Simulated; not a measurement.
Input

```yaml
crystal:
  lattice:
    - [3.3117756264, 0.0, 0.0]
    - [-1.6558878132, 2.8680818241, 0.0]
    - [0.0, 0.0, 5.193913783]
  atoms:
    - { symbol: Sc, position: [0.3333333333, 0.6666666667, 0.25] }
    - { symbol: Sc, position: [0.6666666667, 0.3333333333, 0.75] }
hamiltonian:
  xc: rpbe
  pseudopotentials:
    kind: paw
    paw:
      Sc: "pseudopotentials/Sc.paw"
basis:
  ecutwfc: 420
  fft_grid_basis: typed
kpoints:
  mp_grid: { grid: [18, 18, 10], shift: [0, 0, 0] }
magnetization:
  spin_polarized: false
scf:
  occupations: { method: fermi_dirac, width: 0.1 }
output:
  stress: true
```

and its output:

```
Engine: dft, x86_64-unknown-linux-gnu
Pseudopotentials: kind: paw
Pseudopotential: Sc, paw, valence charge 11, recommended cutoff 420 eV (normal) 
Functional definition: RPBE
  parameter kappa = 0.804
  parameter beta = 0.06672455060314922
  exchange = rpbe_x(kappa = kappa, mu = beta*pi^2/3)
  correlation = pbe_c(beta = beta)
Crystal: 2 atoms, lattice volume = 49.334 Å³
Basis set: ecut = 420 eV, 965 PW (Γ)
Bands: 15, of which v1, the nominal top of the filled ones, is band 11 counted from 1 (10 counted from 0)
Symmetry: 24 space group operations
Space group: P63/mmc (ITA 194), of the structure as read, at distance tolerance 3.7e-5 Å
k-points: 222 of 3240
Non-local potential: Sc, projectors of the file, l = 0: 3, l = 1: 2, l = 2: 3, l = 3: 1
PAW form: soft (Blöchl's): semilocal exchange-correlation on the pseudo side does not see the compensation charge
PAW frozen core: Sc, regenerated for the run's functional, and the local potential with it (the file was generated under x = pbe(κ = 0.804, μ = 0.2195149727645171), c = pbe(β = 0.06672455060314922))
PAW one-centre angular grid: Sc, 590 points (default); XC on 64 Gauss nodes
Initial density: superposition of atomic densities (neutral atoms: chi_scale 0, normalization atom), corrected by the library's trained network
Initial wavefunctions: pseudopotential atomic-orbital guess
Functional: x = rpbe, c = pbe(β = 0.06672455060314922)
SCF iter   1: F=—  HF=-4280.367613 eV  |F-HF|=—  |Δ(HF+E_count)|=         —  Δρ=2.59e-3  dr2=2.78e-3  ethr=1.77e-3  ⟨swp⟩=3.1  Hψ=13752  notcnv=0
SCF iter   2: F=—  HF=-4280.367666 eV  |F-HF|=—  |Δ(HF+E_count)|=   5.25e-5  Δρ=1.69e-3  dr2=1.35e-3  ethr=1.26e-5  ⟨swp⟩=1.0  Hψ=5106  notcnv=0
SCF iter   3: F=—  HF=-4280.368017 eV  |F-HF|=—  |Δ(HF+E_count)|=   3.51e-4  Δρ=1.16e-4  dr2=6.16e-6  ethr=6.15e-6  ⟨swp⟩=2.1  Hψ=4170  notcnv=0
SCF iter   4: F=—  HF=-4280.368016 eV  |F-HF|=—  |Δ(HF+E_count)|=   1.93e-7  Δρ=2.25e-5  dr2=7.28e-8  ethr=2.80e-8  ⟨swp⟩=2.2  Hψ=4991  notcnv=0
iter 5 did not close the SCF: its close was put off for the readings that it lacked (scf_convergence_deferred on its scf_iter line)
SCF iter   5: F=-4280.368017 eV  HF=-4280.368017 eV  |F-HF|=1.44e-10  |Δ(HF+E_count)|=   1.77e-7  Δρ=3.10e-6  dr2=3.97e-9  ethr=3.31e-10  ⟨swp⟩=3.0  Hψ=6336  notcnv=0
SCF iter   6: F=-4280.368017 eV  HF=-4280.368017 eV  |F-HF|=7.37e-10  |Δ(HF+E_count)|=   1.47e-9  Δρ=1.37e-6  dr2=8.01e-10  ethr=1.80e-11  ⟨swp⟩=1.1  Hψ=10117  notcnv=0
SCF 1 converged in 6 iterations: F = -4280.368017 eV  dr2 = 8.01e-10
SCF converged after 6 iterations
Free energy (F): -4280.368017 eV
Harris-Foulkes:  -4280.368017 eV  (|F-HF|=7.37e-10)
Internal energy: -4280.242531 eV  (E = F + TS)
E sigma→0 (E₀):  -4280.305274 eV
Entropy (-TS):   -0.125486 eV (-62.743 meV/atom)
Fermi energy:    9.361390 eV
--- Per-component energies (eV) ---
  E_band       = -336.621878
  E_kinetic    = 520.916339
  E_local      = -1685.423488  (includes V_loc(G=0)·N_el)
  E_nonlocal   = 164.324982
  E_hartree    = 576.124089
  E_xc         = -208.835437
  E_vxc        = -257.676228  (∫ρ·V_xc dr)
  E_paw        = -1918.950308  (= ΣΔE_a)
  E_vpaw       = -231.013009  (= ΣTr[D̂ρ^β])
  E_aug_tail   = 0.000021  (compensation charges beyond the density's cutoff)
  E_ewald      = -1728.294536
  E_core_change = -0.104196  (= ΣΔE_core)
  E_smearing   = -0.125486  (= −TS)
  E_closure    = -0.000000  (closes the sum)
  Σ components = -4280.368017   (vs F -4280.368017, Δ=0.00e0)
--- Stress (GPa, compression-positive) ---
        2.244437       0.000000       0.000000
        0.000000       2.244437       0.000000
        0.000000       0.000000       2.095100
  P = ⅓ Tr σ = 2.1947 GPa (21.947 kbar)
```

A run of the RPBE equation of state behind this (2 atoms in its input) took 2 s of wall time on 4 threads (processor not recorded). The program was a development build.
